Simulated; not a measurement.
Computed with DFT PBE, scalar-relativistic, plane waves, PAW. All cells share a 420 eV cutoff and Γ-centred k meshes spaced at most about 0.3 Å⁻¹ (2π included). No spin polarisation in the final relaxations.

Temperature and zero-point effects are left out.

Two relaxed structures of As₂S₃:

A.

```cif
data_structure
_symmetry_space_group_name_H-M 'P-3m1'
_symmetry_Int_Tables_number 164
_cell_length_a 3.6434
_cell_length_b 3.6434
_cell_length_c 10.1397
_cell_angle_alpha 90.000
_cell_angle_beta 90.000
_cell_angle_gamma 120.000
_cell_volume 116.57
loop_
_atom_site_label
_atom_site_type_symbol
_atom_site_symmetry_multiplicity
_atom_site_Wyckoff_symbol
_atom_site_fract_x
_atom_site_fract_y
_atom_site_fract_z
_atom_site_occupancy
As1 As 2 d 0.66667 0.33333 0.83251 1
S1 S 1 a 0.00000 0.00000 0.00000 1
S2 S 2 d 0.66667 0.33333 0.30137 1
```

B.

```cif
data_structure
_symmetry_space_group_name_H-M 'R32:H'
_symmetry_Int_Tables_number 155
_cell_length_a 7.7663
_cell_length_b 7.7663
_cell_length_c 9.6296
_cell_angle_alpha 90.000
_cell_angle_beta 90.000
_cell_angle_gamma 120.000
_cell_volume 503.00
loop_
_atom_site_label
_atom_site_type_symbol
_atom_site_symmetry_multiplicity
_atom_site_Wyckoff_symbol
_atom_site_fract_x
_atom_site_fract_y
_atom_site_fract_z
_atom_site_occupancy
As1 As 6 c 0.33333 0.66667 0.81025 1
S1 S 9 d 0.90855 0.33333 0.33333 1
```

Question: Which would you expect to be lower, and how large is the difference?

Answer: A is lower, by 95 meV/atom. A has space group P-3m1 (No. 164), 23.3 Å³/atom and a gap of 0.92 eV on its mesh; B has space group R32 (No. 155), 33.5 Å³/atom and a gap of 1.91 eV. Counting S atoms around As (those within 1.25 times the shortest such distance or 1.15 times the sum of covalent radii), A has As 6 and B has As 3. Both come from invented guesses. The part of the Crystallography Open Database at hand lists As2S3 in space groups No. 2, 14; no cell shown has one of them.

Weakly bound directions are ill-defined at this level, which has no dispersion term (P-3m1, R32), and this can change margins and order among such cells. Kohn–Sham gaps at this level usually fall short of measured ones. Cells relaxed within their symmetry can be saddle points.

Of two of the runs behind this (PBE cell relaxation; inputs of 5 atoms), the shorter took 31 s of wall time and the longer 85 s, on one thread of Arm Neoverse V2. Launch command: `dft run input.yaml --threads 1 --pin off --max-ram 2560MiB --backend cpu --events-out ev --progress --plain --runs-dir out`. The hosts were shared, so the times are rough. The program was a development build.
